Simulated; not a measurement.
Cu Kα1 powder pattern (kinematic, no thermal factors).
```csv
2θ (°),relative intensity
15.56,100
21.65,95
26.77,44
31.42,26
37.97,61
38.48,27
41.27,54
44.13,13
47.07,10
47.92,9
50.08,41
53.16,13
55.17,9
59.60,10
62.01,9
62.72,23
65.58,2
67.18,6
68.60,9
68.94,9
69.94,3
70.84,11
77.39,11
78.36,8
79.86,7
81.19,6
82.46,2
83.31,7
85.20,2
85.26,3
87.36,4
87.99,9
89.25,3
89.62,7
```

The pattern is computed from a structure relaxed with the program, DFT PBE, scalar-relativistic, plane waves, PAW. No spin polarisation. Its elements are O, Sn, Zn.

Problem. Give the structure.

Solution. ZnSnO2.
Space group P-6m2 (No. 187). a = 4.735 Å, b = 4.735 Å, c = 5.690 Å, α = 90.00°, β = 90.00°, γ = 120.00°
| atom | site | symmetry | x | y | z |
| --- | --- | --- | --- | --- | --- |
| Zn | 1c | -6m2 | 0.3333 | 0.6667 | 0.0000 |
| Sn | 1a | -6m2 | 0.0000 | 0.0000 | 0.0000 |
| O | 2g | 3m. | 0.0000 | 0.0000 | 0.6177 |

A pattern alone doesn't exclude other cells with like lines; this is the one computed.

Another cell of ZnSnO2 relaxed alike, in P-4m2, lies 1.25 eV/atom lower, so this cell isn't the stable form at this level.

The cell was found from a structure generator's guess, not taken from experiment.

Wall times with 4 atoms in the input, where recorded: PBE single point, 1.9 min; PBE cell relaxation (2 runs), 2.3 to 6.5 min each. They ran on one thread of Intel Xeon at 2.7 GHz. The times give a sense of scale, and aren't a controlled comparison. The hosts were shared, and the program was a development build.
